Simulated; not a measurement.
The cell below belongs to a search over invented structures; it isn't taken from experiment.

Input and command of a plane-wave DFT calculation:

```yaml
crystal:
  lattice:
    - [3.8747005, 0.0, 0.0]
    - [-1.93735025, 3.35558906, 0.0]
    - [0.0, 0.0, 4.47734161]
  atoms:
    - { symbol: Ga, position: [0.66666667, 0.33333333, 0.42438] }
    - { symbol: B, position: [0.0, 0.0, 0.56510597] }
    - { symbol: P, position: [0.0, 0.0, 0.92930102] }
    - { symbol: "N", position: [0.33333333, 0.66666667, 1.2e-05] }
basis:
  ecutwfc: 420
kpoints:
  mp_grid: { grid: [6, 6, 4] }
hamiltonian:
  xc: pbe
scf:
  occupations: { method: gaussian, width: 0.1 }
  lower_state_search: "off"
output:
  forces: true
  stress: true
  eigenvalues: true
relax:
  adjacent_minimum: "off"
  f_tol: 0.04
  max_steps: 70
  cell: { stress_tol: 0.4 }
```

```bash
dft run input.yaml --threads 1 --pin off --max-ram 2560MiB --backend cpu --events-out ev --progress --plain --runs-dir out
```

Processor: Intel(R) Xeon(R) Processor @ 2.50GHz (Skylake/Cascade Lake), 1 thread, on a host shared with other jobs.

Q: How long does it run, and how much memory does it take?

A: About 80 s, peak memory 0.38 GiB. It solves 17 bands at 24 k points (after reduction by symmetry) with about 1039 plane waves (on the last cell), in 81 SCF iterations over 12 ionic steps.
